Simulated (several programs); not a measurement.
# Many methods on one cell: AlGa3Sb4 (ordering on zincblende)

An ordered 8-atom cell of AlGa3Sb4 on the zincblende lattice (P-4m2), relaxed with r2SCAN in the unnamed code, was computed with several methods. It is tetragonal, P-4m2 (No. 115); a = 4.351 Å, c = 12.255 Å in the conventional setting, 29.00 Å³ an atom. Around Al lie 4 Sb at 2.67 Å; around Sb lie 2 Ga at 2.66 Å and 2 Al at 2.67 Å; around Ga lie 4 Sb at 2.66 Å; around Sb lie 4 Ga at 2.66 Å. (Calculated; spin-unpolarised; the phase may be known or hypothetical.)

```cif
data_structure
_symmetry_space_group_name_H-M 'P-4m2'
_symmetry_Int_Tables_number 115
_cell_length_a 4.3507
_cell_length_b 4.3507
_cell_length_c 12.2550
_cell_angle_alpha 90.000
_cell_angle_beta 90.000
_cell_angle_gamma 90.000
_cell_volume 231.96
loop_
_atom_site_label
_atom_site_type_symbol
_atom_site_symmetry_multiplicity
_atom_site_Wyckoff_symbol
_atom_site_fract_x
_atom_site_fract_y
_atom_site_fract_z
_atom_site_occupancy
Al1 Al 1 a 0.00000 0.00000 0.00000 1
Sb1 Sb 2 g 0.00000 0.50000 0.12607 1
Ga1 Ga 2 f 0.50000 0.50000 0.25108 1
Sb2 Sb 2 g 0.50000 0.00000 0.37552 1
Ga2 Ga 1 d 0.00000 0.00000 0.50000 1
```

Gaps and times are for a single point on this cell; volume and bulk modulus come from each method's own relaxation or energy curve at fixed shape, which is too stiff where a cell has free coordinates or axes. Times are rough, from shared hosts (Arm Neoverse V1), and each method has its own mesh and cell size. A dagger marks a closed or tiny gap in a crystal that DFT finds insulating: a failure of the method or a wrong SCF state. A double dagger marks a value from a curve with shape and coordinates held. PM7 (MOPAC): levels, charges or heat of formation failed a check of plausibility, so no values are given. PM6 (MOPAC), PM7 (MOPAC), GFN1-xTB (tblite) treat a cluster of cells at its zone centre, which samples few k points: where these miss a band edge, the gap comes out too large for that reason alone. Gaps from k meshes are read at a limited set of points (mesh, symmetry points, PBE's band edges), so each method's own least gap may be somewhat smaller. xTB and the PM methods were fitted mostly to molecules, and can miss a solid's gap by electronvolts. Minimal bases can be far off for gaps. Times of the plane-wave rungs are withheld (a dash), since they come from other jobs, hosts and meshes; the meshes of hybrids and Hartree-Fock don't converge their gaps to the digits shown. GLLB-SC's gap includes the derivative discontinuity. d marks a direct gap, i an indirect one (no mark: not told apart), a dash a value that wasn't computed or didn't pass its checks.

```json
{"method": "GFN1-xTB (tblite)", "kind": "tight binding", "gap (eV)": "0.02†", "own volume (Å³/atom)": "30.28‡", "bulk modulus (GPa)": "55‡", "atoms computed": "cluster", "processor time": "–"}
{"method": "PM6 (MOPAC)", "kind": "semi-empirical", "gap (eV)": "6.28", "own volume (Å³/atom)": "–", "bulk modulus (GPa)": "–", "atoms computed": "cluster", "processor time": "–"}
{"method": "light PBE (260 eV, its own mesh)", "kind": "light plane-wave", "gap (eV)": "0.21 d", "own volume (Å³/atom)": "–", "bulk modulus (GPa)": "–", "atoms computed": "8", "processor time": "5.7 s"}
{"method": "PM7 (MOPAC)", "kind": "semi-empirical", "gap (eV)": "–", "own volume (Å³/atom)": "–", "bulk modulus (GPa)": "–", "atoms computed": "cluster", "processor time": "–"}
{"method": "PBE/SZV (CP2K)", "kind": "small basis", "gap (eV)": "0.61 d", "own volume (Å³/atom)": "30.25‡", "bulk modulus (GPa)": "51‡", "atoms computed": "8", "processor time": "–"}
{"method": "PBE", "kind": "semilocal", "gap (eV)": "0.28 d", "own volume (Å³/atom)": "30.04", "bulk modulus (GPa)": "44‡", "atoms computed": "8", "processor time": "–"}
{"method": "PBE/DZVP (CP2K)", "kind": "small basis", "gap (eV)": "0.31 d", "own volume (Å³/atom)": "30.29‡", "bulk modulus (GPa)": "44‡", "atoms computed": "8", "processor time": "–"}
{"method": "r2SCAN", "kind": "semilocal", "gap (eV)": "0.69 d", "own volume (Å³/atom)": "29.00", "bulk modulus (GPa)": "54‡", "atoms computed": "8", "processor time": "–"}
{"method": "GLLB-SC (GPAW)", "kind": "model potential", "gap (eV)": "0.67", "own volume (Å³/atom)": "–", "bulk modulus (GPa)": "–", "atoms computed": "8", "processor time": "–"}
{"method": "PBE+SOC", "kind": "semilocal", "gap (eV)": "0.07 d", "own volume (Å³/atom)": "–", "bulk modulus (GPa)": "–", "atoms computed": "8", "processor time": "–"}
{"method": "HSE06", "kind": "hybrid", "gap (eV)": "1.02 d", "own volume (Å³/atom)": "–", "bulk modulus (GPa)": "–", "atoms computed": "8", "processor time": "–"}
{"method": "PBE0", "kind": "hybrid", "gap (eV)": "1.59 d", "own volume (Å³/atom)": "–", "bulk modulus (GPa)": "–", "atoms computed": "8", "processor time": "–"}
```

Against HSE06 (1.02 eV) and with closed or daggered gaps left aside, the nearest gap at the points sampled is that of r2SCAN (-0.33 eV) and the farthest that of PM6 (MOPAC) (+5.26 eV). HSE06 is only a yardstick of convenience, and nearness to it can be luck.

Volumes against r2SCAN's: PBE +3.6 %.

Runs without a result: GFN2-xTB (tblite) (single point).

Only the rows marked +SOC include spin-orbit coupling.
